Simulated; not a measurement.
SnGe₃Te₄, before and after

This trial cell of SnGe₃Te₄ was written down by chemical analogy (R3m, No. 160). Its size is a guess.

start.cif

```cif
data_structure
_symmetry_space_group_name_H-M 'R3m:H'
_symmetry_Int_Tables_number 160
_cell_length_a 4.1800
_cell_length_b 4.1800
_cell_length_c 42.4000
_cell_angle_alpha 90.000
_cell_angle_beta 90.000
_cell_angle_gamma 120.000
_cell_volume 641.58
loop_
_atom_site_label
_atom_site_type_symbol
_atom_site_symmetry_multiplicity
_atom_site_Wyckoff_symbol
_atom_site_fract_x
_atom_site_fract_y
_atom_site_fract_z
_atom_site_occupancy
Sn1 Sn 3 a 0.00000 0.00000 0.00000 1
Ge1 Ge 3 a 0.33333 0.66667 0.16667 1
Ge2 Ge 3 a 0.00000 0.00000 0.25000 1
Ge3 Ge 3 a 0.66667 0.33333 0.08333 1
Te1 Te 3 a 0.66667 0.33333 0.20233 1
Te2 Te 3 a 0.33333 0.66667 0.28567 1
Te3 Te 3 a 0.00000 0.00000 0.11900 1
Te4 Te 3 a 0.33333 0.66667 0.03567 1
```

Computed with DFT PBE, scalar-relativistic, plane waves, PAW. Cutoff 420 eV, Gaussian smearing, Γ-centred meshes. Cell and atoms relax first on a coarse mesh, the cell is then made exact in the group found at 0.06 to 0.08 Å, and last on a converged mesh; the steps can't lower the symmetry of their start. No spin polarisation.

end.cif

```cif
data_structure
_symmetry_space_group_name_H-M 'R3m:H'
_symmetry_Int_Tables_number 160
_cell_length_a 4.2934
_cell_length_b 4.2934
_cell_length_c 44.1278
_cell_angle_alpha 90.000
_cell_angle_beta 90.000
_cell_angle_gamma 120.000
_cell_volume 704.43
loop_
_atom_site_label
_atom_site_type_symbol
_atom_site_symmetry_multiplicity
_atom_site_Wyckoff_symbol
_atom_site_fract_x
_atom_site_fract_y
_atom_site_fract_z
_atom_site_occupancy
Sn1 Sn 3 a 0.00000 0.00000 0.00060 1
Ge1 Ge 3 a 0.33333 0.66667 0.16717 1
Ge2 Ge 3 a 0.00000 0.00000 0.24762 1
Ge3 Ge 3 a 0.66667 0.33333 0.08662 1
Te1 Te 3 a 0.66667 0.33333 0.20038 1
Te2 Te 3 a 0.33333 0.66667 0.28080 1
Te3 Te 3 a 0.00000 0.00000 0.11979 1
Te4 Te 3 a 0.33333 0.66667 0.03969 1
```

The symmetry stays R3m (No. 160). The volume per atom grows by 9.8 %, from 26.7 to 29.4 Å³. The shortest distance goes from 2.85 Å (Ge–Te and Sn–Te) to 2.88 Å (Ge–Te).

For SnGe₃Te₄, the volume per atom is 29.35 Å³. The density is 5.99 g/cm³. The formation energy is −0.132 eV/atom and the gap on the 12×12×12 mesh of the 8-atom cell is 0.53 eV.

Energies over the elements count from the elements' standard structures at the same level, with no fitted energy shifts. The references include grey tin. Whether it is stable depends on the other phases of the system, which aren't compared here.

The last run used Gaussian smearing of 0.02 eV. Spin–orbit coupling, which can matter for Te, is left out. Kohn–Sham gaps at this level usually fall short of measured ones. The missing spin–orbit coupling can work the other way here. The reference form of Te is held partly by dispersion forces, which this level lacks. A structure relaxed within its symmetry needn't be a true minimum.

Of two of the runs behind this (PBE cell relaxation; inputs of 8 atoms), the shorter took 7.9 min of wall time and the longer 12 min, on 1 to 4 threads of Intel Xeon at 2.5 GHz (Skylake/Cascade Lake). Launch command of the longer: `dft run input.yaml --threads 4 --pin off --max-ram 10240MiB --backend cpu --events-out ev --progress --plain --runs-dir out`. The hosts were shared with other jobs. The program was a development build.
